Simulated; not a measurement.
Input and command of a plane-wave DFT calculation:

```yaml
crystal:
  lattice:
    - [0.0, 4.3682678676, 4.3682678676]
    - [4.3682678676, 0.0, 4.3682678676]
    - [4.3682678676, 4.3682678676, 0.0]
  atoms:
    - { symbol: Pt, position: [0.0, 0.0, 0.0] }
    - { symbol: Pt, position: [0.25, 0.25, 0.25] }
    - { symbol: C, position: [0.125, 0.125, 0.125] }
    - { symbol: C, position: [0.625, 0.125, 0.125] }
    - { symbol: C, position: [0.125, 0.125, 0.625] }
    - { symbol: C, position: [0.125, 0.625, 0.125] }
basis:
  ecutwfc: 420
kpoints:
  mp_grid: { grid: [8, 8, 8] }
hamiltonian:
  xc: pbe
scf:
  occupations: { method: gaussian, width: 0.1 }
output:
  forces: true
  stress: true
  eigenvalues: true
relax:
  adjacent_minimum: "off"
  f_tol: 0.01
  max_steps: 80
  cell: { stress_tol: 0.05 }
```

```bash
dft run input.yaml --threads 1 --pin off --max-ram 2560MiB --backend cpu --events-out ev --progress --plain --runs-dir out
```

Processor: Intel(R) Xeon(R) 6975P-C (Granite Rapids), 1 thread, on a host shared with other jobs.

**Question.** Estimate time, memory and problem size.

**Answer.** About 14 s on 1 thread of Intel(R) Xeon(R) 6975P-C (Granite Rapids), with other jobs on the host, peak memory 0.54 GiB. It solves 32 bands at 29 k points (the mesh reduced by the symmetry that the task leaves, which can be less than the crystal's) with about 3287 plane waves (on the last cell), in 17 SCF iterations over 3 ionic steps.
